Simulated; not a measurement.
# LiF: the change of phonon heat capacity and phonon entropy with temperature

Results calculated with an electronic-structure code, not measured. Harmonic vibrational free energy, entropy and heat capacity at constant volume, per atom, from the force constants of a q mesh, imaginary modes left out; plane waves with PAW datasets, Gamma-centred k mesh.

Structure of every row (space group Fm-3m, No. 225):
```
cell vectors (Å)
   0.0000     2.0341     2.0341
   2.0341     0.0000     2.0341
   2.0341     2.0341     0.0000
atoms (fractions of the cell vectors)
Li  0.50000  0.50000  0.50000
F   0.00000  0.00000  0.00000
```

Settings of every row: functional PBE; dispersion none; spin none; wave cutoff 420 eV; k mesh 12x12x12; occupations fixed; smearing width 0 eV; pressure 0 GPa; phonon method linear response; q mesh 4x4x4.

| row | temperature (K) | phonon heat capacity (kB/atom) | phonon entropy (kB/atom) | phonon free energy (meV/atom) |
| --- | --- | --- | --- | --- |
| 1 | 200 | 2.04 | 1.398 | 48.3 |
| 2 | 300 | ? | ? | ? |
| 3 | 400 | 2.694 | 3.072 | 8.8 |
| 4 | 500 | 2.797 | 3.686 | -20.4 |
| 5 | 600 | 2.856 | 4.201 | -54.5 |
| 6 | 700 | 2.893 | 4.645 | -92.6 |
| 7 | 800 | 2.917 | 5.033 | -134.4 |
| 8 | 900 | 2.934 | 5.377 | -179.2 |
| 9 | 1000 | 2.947 | 5.687 | -226.9 |

Question: what phonon heat capacity and phonon entropy should row 2 give?

Worked fit of phonon heat capacity. At high temperature a harmonic heat capacity falls short of its limit by a term in 1/T², so take t = (100 K / T)². The shown rows have t = 0.25, 0.0625, 0.04, 0.02778, 0.02041, 0.01562, 0.01235, 0.01. Least squares give phonon heat capacity = 2.9974 − 5.2157 × t + 5.544 × t² kB/atom; a straight line predicts inner rows, each left out in turn, worse (root mean square 0.022 against 0.0013 kB/atom). The rows lie off it by 0.000, 0.001, -0.001, -0.001, 0.000, 0.000, 0.000, 0.001. The constant, 2.9974 kB/atom, is to be held against the harmonic limit of 3 k_B an atom. The withheld row has t = 0.11111, so the fit gives 2.9974 − 5.2157 × (0.11111) + 5.544 × (0.11111)² = 2.486 kB/atom.

The calculation gave 2.492 kB/atom. The fit lies 0.006 kB/atom (0.66 % of the column's range) below it; its largest miss of a shown row is 0.001 kB/atom.

Worked fit of phonon entropy. Entropy rises as the heat capacity times the change of ln T, so take t = ln(T / 300 K). The shown rows have t = -0.4055, 0.2877, 0.5108, 0.6931, 0.8473, 0.9808, 1.0986, 1.204. Least squares give phonon entropy = 2.3569 + 2.47651 × t + 0.24874 × t² kB/atom; a straight line predicts inner rows, each left out in turn, worse (root mean square 0.066 against 0.014 kB/atom). The rows lie off it by 0.004, -0.018, -0.001, 0.008, 0.011, 0.008, -0.001, -0.012 (root mean square 0.0096 kB/atom), a smooth pattern that one more power would take up: the form is only approximate. The slope at t = 0, 2.48 kB/atom, estimates the heat capacity at 300 K. The withheld row has t = 0, so the fit gives 2.3569 + 2.47651 × (0) + 0.24874 × (0)² = 2.357 kB/atom.

The calculation gave 2.324 kB/atom. The fit lies 0.033 kB/atom (1.4 % of the value, 0.77 % of the column's range) above it; its largest miss of a shown row is 0.018 kB/atom.

The other values of row 2: phonon free energy 32.2 meV/atom.

Timing: the PBE phonon run behind this needed 2 min on one thread of Arm Neoverse V2, with a peak memory of 0.85 GiB. Command: `dft run input.yaml --threads 1 --pin off --max-ram 2560MiB --backend cpu --events-out ev --progress --plain --runs-dir out`. The host was shared, so the time is rough. The program was a development build.
